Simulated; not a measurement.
The elements of this relaxed trial crystal are hidden behind letters.

```
lattice vectors (Å)
   5.4199    0.0000    0.0000
   1.0351    5.8731    0.0000
   0.0069    2.2696    6.2214
fractional positions
X 0.6889 0.7398 0.9528
Z 0.1500 0.8997 0.6582
Z 0.0573 0.3061 0.1970
Z 0.3079 0.7587 0.2550
Q 0.9197 0.8713 0.8448
Q 0.7876 0.4449 0.0183
Q 0.4481 0.8665 0.7808
Q 0.1699 0.0638 0.1067
Q 0.0260 0.1939 0.4781
Q 0.2588 0.5216 0.1628
Q 0.6258 0.7766 0.1867
Q 0.2126 0.6846 0.5224
```

Level of theory: DFT PBE, scalar-relativistic, plane waves, PAW. Plane waves to 420 eV, a 4×4×4 mesh through Γ for the 12-atom cell and 0.02 eV Gaussian smearing; no spin polarisation.

| Quantity | Value |
| --- | --- |
| Space group | P1 (No. 1) |
| Conventional cell | a = 5.420 Å, b = 5.964 Å, c = 6.622 Å, α = 70.3°, β = 89.9°, γ = 80.0° |
| Volume per atom | 16.50 Å³ |
| Density | 3.14 g/cm³ |
| Energy over the elements | −1.775 eV/atom |
| Gap on the 4×4×4 mesh of the 12-atom cell | 3.23 eV |

Energies are uncorrected and count from the elements' standard states at the same level.

Question: X is a p-block element of period 3, Z is a p-block element of period 4 and Q is a p-block element of period 2. Which elements are they?

Answer: X = Si, Z = Ge, Q = O, so the formula is SiGe3O8. Density times volume gives a mean mass of 3.14 × 16.50/1.6605 = 31.2 u per atom, and this set has 31.2 u. Si is surrounded by 4 O at 1.63–1.66 Å; around Ge on its first site lie 4 O at 1.74–1.79 Å; around O on its first site lie 1 Si at 1.63 Å and 1 Ge at 1.74 Å; 9 more sites not described. Other sets within the hints have nearly the same mass, so mass alone doesn't settle it; this one was computed.

Kohn–Sham gaps at this level usually fall short of measured ones. Another cell of SiGe3O8 relaxed alike, in C2/m, lies 45 meV/atom lower, so this cell isn't the stable form at this level.

Wall time of the runs with 12 atoms in the input, where recorded: PBE single point, 36 s; PBE cell relaxation (3 runs), 70 s to 14 min each. They ran on one thread of Arm Neoverse V1. Launch command: `dft run input.yaml --threads 1 --pin off --max-ram 2560MiB --backend cpu --events-out ev --progress --plain --runs-dir out`. Each time covers all that its run computed. The hosts were shared, so the times are rough. The program was a development build.
